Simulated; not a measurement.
All numbers below come from DFT PBE, scalar-relativistic, plane waves, PAW. Settings: cutoff 420 eV, Γ-centred meshes spaced at most about 0.3 Å⁻¹, and about 0.25 Å⁻¹ or finer for metals (2π included), Gaussian smearing. No spin polarisation.

These are static total energies at zero pressure.

Two relaxed structures of CdHg3O4:

A. Space group P4/mmm (No. 123), tetragonal, a = 3.435 Å, c = 9.893 Å. Cd is surrounded by 6 O at 2.39–2.43 Å; Hg on a site of symmetry 4mm has 6 O at 2.43–2.50 Å; Hg on a site of symmetry 4/mmm is surrounded by 6 O at 2.43–2.55 Å; around O on a site of symmetry 4/mmm lie 4 Cd at 2.43 Å and 2 Hg at 2.44 Å; O on a site of symmetry 4mm is surrounded by 1 Cd at 2.39 Å and 5 Hg at 2.43–2.55 Å; 1 more site not described.

B. Space group Pm-3m (No. 221), cubic, a = 4.887 Å. Cd is surrounded by 6 O at 2.44 Å; around Hg lie 6 O at 2.44 Å; O on a site of symmetry 4/mmm is surrounded by 2 Cd at 2.44 Å and 4 Hg at 2.44 Å; around O on a site of symmetry m-3m lie 6 Hg at 2.44 Å.

Question: Which arrangement of the elements on these sites is preferred, and by what margin?

Answer: They are level within the accuracy (under 1 meV/atom apart). The two share one framework of sites and differ in which element sits where. A has Cd and Hg ordered on rock salt sites, space group P4/mmm (No. 123), 14.6 Å³/atom and no gap on its mesh; B has Cd and Hg ordered on rock salt sites, space group Pm-3m (No. 221), 14.6 Å³/atom and no gap. Counting O atoms around Cd and Hg (those within 1.25 times the shortest such distance or 1.15 times the sum of covalent radii; the shortest distance is added where it is long for a bond), A and B both have Cd 6, Hg 6 from 2.4 Å. Both come from invented guesses. Shaken at random and relaxed again, A came back.

For metals, differences of a few meV/atom aren't resolved. Spin–orbit coupling, which can matter for Hg, is left out. Cells without such a test can be saddle points.
